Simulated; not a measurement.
All numbers below come from an electronic-structure code, DFT PBE, scalar-relativistic, plane waves, PAW. Each cell gets a short relaxation within its symmetry: 420 eV, a coarse mesh through Γ, smearing of 0.2 eV, at most 16 steps to 0.08 eV/Å and 0.8 GPa. No spin polarisation. Energies are free energies per atom, good to about 0.1 eV/atom between metallic cells, end volumes are rough, and groups of ends are read at 0.1 Å.

Two trial cells of SiP7, not yet relaxed:

A.

```
CELL_PARAMETERS angstrom
6.50000 0.00000 0.00000
-3.25000 5.62917 0.00000
0.00000 0.00000 8.30000
ATOMIC_POSITIONS crystal
Si 0.00000 0.00000 0.14200
Si 0.00000 0.00000 0.85800
P 0.50000 0.00000 0.81000
P 0.33333 0.16667 0.67500
P 0.00000 0.50000 0.81000
P 0.83333 0.66667 0.67500
P 0.50000 0.50000 0.81000
P 0.83333 0.16667 0.67500
P 0.33333 0.66667 0.66000
P 0.50000 0.00000 0.19000
P 0.66667 0.83333 0.32500
P 0.16667 0.83333 0.32500
P 0.50000 0.50000 0.19000
P 0.16667 0.33333 0.32500
P 0.00000 0.50000 0.19000
P 0.66667 0.33333 0.34000
```

B.

```
CELL_PARAMETERS angstrom
4.40351 0.00000 0.00000
-2.20175 3.81355 0.00000
0.00000 0.00000 9.20496
ATOMIC_POSITIONS crystal
Si 0.00000 0.00000 0.50000
P 0.33333 0.66667 0.78875
P 0.33333 0.66667 0.21125
P 0.66667 0.33333 0.21125
P 0.66667 0.33333 0.78875
P 0.50000 0.00000 0.50000
P 0.00000 0.50000 0.50000
P 0.50000 0.50000 0.50000
```

Task: Compare their energies before and after the relaxation.

Result: As given, A is lower by 1.14 eV/atom. Relaxed, A is lower by 0.67 eV/atom, so the order holds. A goes from P-3m1 at 19.0 Å³/atom to P-3m1 at 21.3 Å³/atom and gains 0.07 eV/atom. B goes from P6/mmm at 19.3 Å³/atom to P6/mmm at 23.1 Å³/atom and gains 0.55 eV/atom. The closest pair in A goes from P–P at 2.19 Å to P–P at 2.25 Å. The closest pair in B goes from Si–P and P–P at 2.20 Å to P–P at 2.20 Å. At the end: counting P atoms around Si (those within 1.25 times the shortest such distance or 1.15 times the sum of covalent radii), A has Si 3 and B has Si 6. A and B both hold P–P nets.

No dispersion correction is applied, so the spacing and binding between layers, chains or molecules are poorly described (P-3m1, P6/mmm), and this can change margins and order among such cells.

Cost: of two of the runs behind this (PBE cell relaxation; inputs of 8 to 16 atoms), the shorter needed 58 s of wall time and the longer 90 s, on one thread of Intel Xeon at 2.7 GHz. Launch command: `dft run input.yaml --threads 1 --pin off --max-ram 2560MiB --backend cpu --events-out ev --progress --plain --runs-dir out`. The hosts were shared with other jobs. The program was a development build.
